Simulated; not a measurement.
Computed with DFT PBE, scalar-relativistic, plane waves, PAW. Settings: cutoff 420 eV, Γ-centred meshes spaced at most about 0.3 Å⁻¹, and about 0.25 Å⁻¹ or finer for metals (2π included), Gaussian smearing. No spin polarisation.

Temperature and zero-point effects are left out.

Question: Order these relaxed structures of Nb₅N by energy, lowest first, with the energy over the lowest of them.
A.

```xyz
12
Lattice="3.2252 0.0000 0.0000 0.0000 3.2252 0.0000 0.0000 0.0000 18.1061" Properties=species:S:1:pos:R:3 pbc="T T T"
Nb    0.0000    1.6126    3.1554
Nb    0.0000    1.6126   16.8948
Nb    1.6126    0.0000   14.9507
Nb    1.6126    0.0000    1.2113
Nb    0.0000    1.6126   13.3034
Nb    1.6126    0.0000    4.8027
Nb    0.0000    1.6126    6.4839
Nb    1.6126    0.0000   11.6222
Nb    0.0000    1.6126    9.8920
Nb    1.6126    0.0000    8.2141
N     0.0000    1.6126    0.9881
N     1.6126    0.0000   17.1180
```

B.

```xyz
6
Lattice="-1.6209 1.6209 9.1240 1.6209 -1.6209 9.1240 1.6209 1.6209 -9.1240" Properties=species:S:1:pos:R:3 pbc="T T T"
Nb    0.0000    0.0000   16.1820
Nb    0.0000    0.0000    2.0660
Nb    0.0000    0.0000    9.1240
Nb    0.0000    0.0000    5.3920
Nb    0.0000    0.0000   12.8560
N     0.0000    0.0000    0.0000
```

Answer: B (0 meV/atom), A (46 meV/atom). Forms: B I4/mmm; A P4/nmm. Counting Nb atoms around N (those within 1.25 times the shortest such distance or 1.15 times the sum of covalent radii, 1.27 where that leaves under three; a plus sign parts nearer from farther groups): B has N 2+4; A has N 6. Both come from invented guesses.

Cells relaxed within their symmetry can be saddle points. Some structure types and database cells were kept out of the candidates from the start, so a known form may be missing.
